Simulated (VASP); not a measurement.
Input of a VASP 6.6.1 run:

File INCAR:

```
SYSTEM = SnS
  PREC = Accurate
  ENCUT = 600
  EDIFF = 1E-6
  ISMEAR = -1
  SIGMA = 0.05
  LREAL = .False.
  LASPH = .True.
  NELM = 60
  ALGO = Fast
  ISIF = 3
  LWAVE = .False.
  LCHARG = .False.
  GGA = RE
  IVDW = 12
  IBRION = 2
  NSW = 40
  EDIFFG = -0.01
```

The input KPOINTS:

```
Automatic mesh
0
Gamma
  7 7 7
  0 0 0
```

Contents of POSCAR:

```
SnS
1.0
    3.6631762100      0.0000000000      0.0000000000
    0.0000000000      3.6631762100      0.0000000000
    0.0000000000      0.0000000000      3.6631762100
Sn S
1 1
Direct
    0.0000000000      0.0000000000      0.0000000000
    0.5000000000      0.5000000000      0.5000000000
```

Potentials or basis: VASP PAW PBE potentials, release 64 (Sn_d, S).

Command:

```bash
$ cat potpaw_PBE.64/Sn_d/POTCAR potpaw_PBE.64/S/POTCAR > POTCAR
$ mpirun -np 1 vasp_std > vasp.out
```

Question: Estimate the space group after relaxing (to 0.05 Å).

Answer: Pm-3m (No. 221).

Question: Predict the relaxed volume.

Answer: 21.15 Å³/atom.

Final structure:
```
CELL_PARAMETERS angstrom
3.48412 0.00000 0.00000
0.00000 3.48412 0.00000
0.00000 0.00000 3.48412
ATOMIC_POSITIONS crystal
Sn 0.00000 0.00000 0.00000
S 0.50000 0.50000 0.50000
```

Caveat: the PAW data sets were made with another functional, which shifts forces and pressure a little; pairwise dispersion overbinds metals, which lowers pressure and volume.

Timing: the revPBE+D3(BJ) cell relaxation behind this (2 atoms in its input) took 43 s (wall time) on one MPI rank of Intel Xeon Platinum 8259CL (Skylake/Cascade Lake). The host was shared, so the time is rough.
